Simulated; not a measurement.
All numbers below come from DFT PBE, scalar-relativistic, plane waves, PAW. All cells share a 420 eV cutoff and Γ-centred k meshes spaced at most about 0.3 Å⁻¹ (about 0.25 or finer for metals, 2π included). No spin polarisation.

All energies are static (0 K, no zero-point motion).

Question: Order these relaxed structures of AlTlS₃ by energy, lowest first, with the energy over the lowest of them.
A.

Space group P4mm (No. 99). a = 4.579 Å, b = 4.579 Å, c = 6.539 Å, α = 90.00°, β = 90.00°, γ = 90.00°
| atom | site | symmetry | x | y | z |
| --- | --- | --- | --- | --- | --- |
| Al | 1a | 4mm | 0.0000 | 0.0000 | 0.7523 |
| Tl | 1b | 4mm | 0.5000 | 0.5000 | 0.4065 |
| S | 2c | 2mm. | 0.5000 | 0.0000 | 0.6445 |
| S | 1b | 4mm | 0.5000 | 0.5000 | 0.0405 |

B.

Space group P3m1 (No. 156). a = 3.714 Å, b = 3.714 Å, c = 10.097 Å, α = 90.00°, β = 90.00°, γ = 120.00°
| atom | site | symmetry | x | y | z |
| --- | --- | --- | --- | --- | --- |
| Al | 1a | 3m. | 0.0000 | 0.0000 | 0.1781 |
| Tl | 1c | 3m. | 0.6667 | 0.3333 | 0.8279 |
| S | 1b | 3m. | 0.3333 | 0.6667 | 0.0235 |
| S | 1c | 3m. | 0.6667 | 0.3333 | 0.2825 |
| S | 1a | 3m. | 0.0000 | 0.0000 | 0.6880 |

C.

Space group Pm-3m (No. 221). a = 4.766 Å, b = 4.766 Å, c = 4.766 Å, α = 90.00°, β = 90.00°, γ = 90.00°
```csv
atom,site,symmetry,x,y,z
Al,1b,m-3m,0.5000,0.5000,0.5000
Tl,1a,m-3m,0.0000,0.0000,0.0000
S,3c,4/mm.m,0.0000,0.5000,0.5000
```

Answer: B (0 meV/atom), C (213 meV/atom), A (474 meV/atom). Forms: B P3m1; C cubic perovskite type, Pm-3m; A P4mm. Counting S atoms around Al and Tl (those within 1.25 times the shortest such distance or 1.15 times the sum of covalent radii; a plus sign parts nearer from farther groups; the shortest distance is added where it is long for a bond): B has Al 3+3, Tl 3+3; C has Al 6, Tl 12 from 3.4 Å; A has Al 4, Tl 1+4. All come from invented guesses. Shaken at random and relaxed again, B falls into a cell with space group Cm (No. 8), 53 meV/atom lower and the lowest form computed, so it is a saddle point or a shallow minimum.

No dispersion correction is applied, so the spacing and binding between layers, chains or molecules are poorly described (P3m1, P4mm), and this can change margins and order among such cells. Spin–orbit coupling, which can matter for Tl, is left out. Cells without such a test can be saddle points. Some candidate types were left out of the draw beforehand, so a known form may be missing.
